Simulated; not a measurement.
## NaCuS₂, a known structure type with other elements, at an estimated volume

```
Na Cu S
1.0
     1.78198    3.08648    0.00000
    -3.56397    6.17297    0.00000
     0.00000   -2.05765    6.51482
Na Cu S
2 2 4
Direct
  0.50000 0.25000 0.50000
  0.50000 0.75000 0.50000
  0.00000 0.00000 0.00000
  0.00000 0.50000 0.00000
  0.26620 0.13310 0.79860
  0.26620 0.63310 0.79860
  0.73380 0.36690 0.20140
  0.73380 0.86690 0.20140
```

The numbers come from plane-wave PAW DFT: PBE, with U_eff = 2.35 eV on Cu d, V = 0.59 eV between Cu d and S p within 2.928 Å (all-electron-ortho-atomic projectors), collinear spin, 420 eV, 6×3×6 Γ-centred k points, fermi-dirac occupations (width 0.0348 eV). Nothing was relaxed.

Magnetic state (reached from a saved solution, and it need not be the lowest): Cu3 up, Cu4 up.

Problem. Is there a gap?

Solution. It is a metal, with about 6.4 states/eV a cell as the mean within 0.25 eV of the Fermi level, mostly S p (73 %) and Cu d (22 %).

Problem. What do density and ELF say about some of the short contacts?

Solution. Cu–S at 2.44 Å: least valence density 0.40 e/Å³ and ELF 0.25 there. Na–S at 2.83 Å: least valence density 0.09 e/Å³ and ELF 0.03 there. Both are smooth PAW fields, read partly inside the augmentation spheres.

Problem. Give the spin moments.

Solution. Cu3 +0.32, Cu4 +0.32 μB of spin moment in Bader basins; net size 2.09 μB a cell.

Problem. What does the stress say?

Solution. The pressure is -0.1 GPa (compression positive), so with the atoms held at these fractions the cell is close to zero pressure.

Origin: a known structure type with other elements, at an estimated volume, so it need not be a known compound. Caveats: the k mesh is coarse if the cell is a metal.

The run behind this (8 atoms in its input) took 2.4 min of wall time on one thread (processor not recorded). The program was a development build.
